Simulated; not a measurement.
**CsCd₂, before and after**

The cell of CsCd₂ is invented: random cell by space group and Wyckoff sites (Amm2, No. 38). Its size is a rough estimate.

start.cif

```cif
data_structure
_symmetry_space_group_name_H-M 'Amm2'
_symmetry_Int_Tables_number 38
_cell_length_a 7.2774
_cell_length_b 5.0156
_cell_length_c 6.2115
_cell_angle_alpha 90.000
_cell_angle_beta 90.000
_cell_angle_gamma 90.000
_cell_volume 226.72
loop_
_atom_site_label
_atom_site_type_symbol
_atom_site_symmetry_multiplicity
_atom_site_Wyckoff_symbol
_atom_site_fract_x
_atom_site_fract_y
_atom_site_fract_z
_atom_site_occupancy
Cs1 Cs 2 a 0.00000 0.50000 0.19136 1
Cd1 Cd 4 e 0.50000 0.77400 0.21877 1
```

Level of theory: DFT PBE, scalar-relativistic, plane waves, PAW. Cutoff 420 eV, Gaussian smearing, Γ-centred meshes. Cell and atoms relax first on a coarse mesh, the cell is then made exact in the group found at 0.06 to 0.08 Å, and last on a converged mesh; the steps can't lower the symmetry of their start. No spin polarisation.

end.cif

```cif
data_structure
_symmetry_space_group_name_H-M 'P4/mmm'
_symmetry_Int_Tables_number 123
_cell_length_a 4.3177
_cell_length_b 4.3177
_cell_length_c 6.9229
_cell_angle_alpha 90.000
_cell_angle_beta 90.000
_cell_angle_gamma 90.000
_cell_volume 129.06
loop_
_atom_site_label
_atom_site_type_symbol
_atom_site_symmetry_multiplicity
_atom_site_Wyckoff_symbol
_atom_site_fract_x
_atom_site_fract_y
_atom_site_fract_z
_atom_site_occupancy
Cs1 Cs 1 c 0.50000 0.50000 0.00000 1
Cd1 Cd 2 e 0.00000 0.50000 0.50000 1
```

The symmetry goes from Amm2 (No. 38) to P4/mmm (No. 123). The volume per atom grows by 13.8 %, from 37.8 to 43.0 Å³. The shortest distance goes from 2.27 Å (Cd–Cd) to 3.05 Å (Cd–Cd). The end is written in a standard setting, so origin, axes and order of atoms can differ from the start's.

```yaml
Volume_per_atom: 43.02 Å³
Density: 4.60 g/cm³
Formation_energy: +0.02 eV/atom
Gap_on_the_8×8×6_mesh_of_the_3-atom_cell: 0 eV (a metal)
```

The zero of energy is the elements' standard structures at the same level; no fitted shifts are applied. The formation energy is too near zero to say whether this cell lies below the elements.

The last run used Gaussian smearing of 0.10 eV. The k mesh leaves some 4 meV/atom of noise in the energy of each metallic cell. A structure relaxed within its symmetry needn't be a true minimum. Another cell of the same search, in P6/mmm, lies 65 meV/atom lower, so this cell isn't the stable form at this level.

Timing: 3 of the runs behind this (PBE cell relaxation; inputs of 3 atoms) took 2.4 to 3.5 min of wall time each, on one thread of AMD EPYC (Zen 3). Launch command: `dft run input.yaml --threads 1 --pin off --max-ram 2560MiB --backend cpu --events-out ev --progress --plain --runs-dir out`. The hosts were shared, and the program was a development build.
